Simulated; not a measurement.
All cells: G0W0@PBE, plasmon-pole screening, hard PAW set made for 700 eV; response cutoff 200 eV, empty bands to 200 eV, primitive cells on a 4×4×4 mesh, the pole fitted at a frequency of each cell's own, no spin-orbit coupling. Band edges are those of the mesh. The mesh is coarse, the sums aren't at the basis limit and many cells are compressed or hypothetical, so the values aren't those of the ambient crystals.

**Question.** Order these cells by the G0W0 gap between the Kohn-Sham band edges, smallest first.
A. BeS (F-43m), 2 atoms, 14.0 Å³ an atom
B. carbon (Fd-3m), 2 atoms, 5.7 Å³ an atom
C. NaCl (Fm-3m), 2 atoms, 15.3 Å³ an atom
D. CaS (Fm-3m), 2 atoms, 20.7 Å³ an atom

**Answer.** D (3.70 eV), A (4.32 eV), B (5.82 eV), C (9.84 eV).

Model cells at fixed atoms, which needn't be the relaxed known crystals.
